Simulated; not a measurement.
Method: DFT PBE, scalar-relativistic, plane waves, PAW. All cells share a 420 eV cutoff and Γ-centred k meshes spaced at most about 0.3 Å⁻¹ (about 0.25 or finer for metals, 2π included). No spin polarisation.

Temperature and zero-point effects are left out.

Compare these two cells of Cs₂Bi₂B₃Ir₂, each relaxed at this level.

1.

Space group P6/mmm (No. 191). a = 6.688 Å, b = 6.688 Å, c = 6.386 Å, α = 90.00°, β = 90.00°, γ = 120.00°
```tsv
atom	site	symmetry	x	y	z
Cs	2e	6mm	0.0000	0.0000	0.7490
B	3g	mmm	0.5000	0.0000	0.5000
Bi	2c	-6m2	0.3333	0.6667	0.0000
Ir	2d	-6m2	0.3333	0.6667	0.5000
```

2.

Space group P-3m1 (No. 164). a = 4.965 Å, b = 4.965 Å, c = 14.402 Å, α = 90.00°, β = 90.00°, γ = 120.00°
```csv
atom,site,symmetry,x,y,z
Cs,2d,3m.,0.6667,0.3333,0.3207
B,3e,.2/m.,0.0000,0.5000,0.0000
Bi,2c,3m.,0.0000,0.0000,0.8410
Ir,2d,3m.,0.6667,0.3333,0.9103
```

**Question.** Which is lower in energy, and by how much?

**Answer.** Cell 2 is lower, by 178 meV/atom. Cell 1 has space group P6/mmm (No. 191), 27.5 Å³/atom and no gap on its mesh; cell 2 has space group P-3m1 (No. 164), 34.2 Å³/atom and no gap. Counting B atoms around Bi, Cs and Ir (those within 1.25 times the shortest such distance or 1.15 times the sum of covalent radii; a plus sign parts nearer from farther groups; the shortest distance is added where it is long for a bond), cell 1 has Cs 6, Bi 6 from 3.7 Å, Ir 3 and cell 2 has Cs 3+6 from 4.8 Å, Bi 6 from 3.4 Å, Ir 3. The lower one is the more open, so pressure narrows the difference. Even the lower one lies +0.14 eV/atom against the reference forms of the elements (uncorrected), so neither is stable at this level. In cell 1, Cs has 2 Cs at 3.18–3.21 Å, 6 B at 3.70 Å, 6 Ir at 4.18 Å and 6 Bi at 4.18 Å; around B lie 2 Ir at 1.93 Å; Bi is surrounded by 2 Ir at 3.19 Å, 6 B at 3.73 Å, 3 Bi at 3.86 Å and 6 Cs at 4.18 Å; around Ir lie 3 B at 1.93 Å, 2 Bi at 3.19 Å, 3 Ir at 3.86 Å and 6 Cs at 4.18 Å. In cell 2, around Cs lie 3 Bi at 3.69 Å, 3 Ir at 4.39 Å, 3 B at 4.84 Å and 6 Cs at 4.96 Å; B has 2 Ir at 1.93 Å, 4 B at 2.48 Å and 4 Bi at 3.38 Å; Bi is surrounded by 3 Ir at 3.04 Å, 6 B at 3.38 Å and 3 Cs at 3.69 Å; around Ir lie 3 B at 1.93 Å and 3 Bi at 3.04 Å. Both come from invented guesses.

These runs have no spin–orbit coupling, which can matter for Bi and Ir. Cells relaxed within their symmetry can be saddle points.
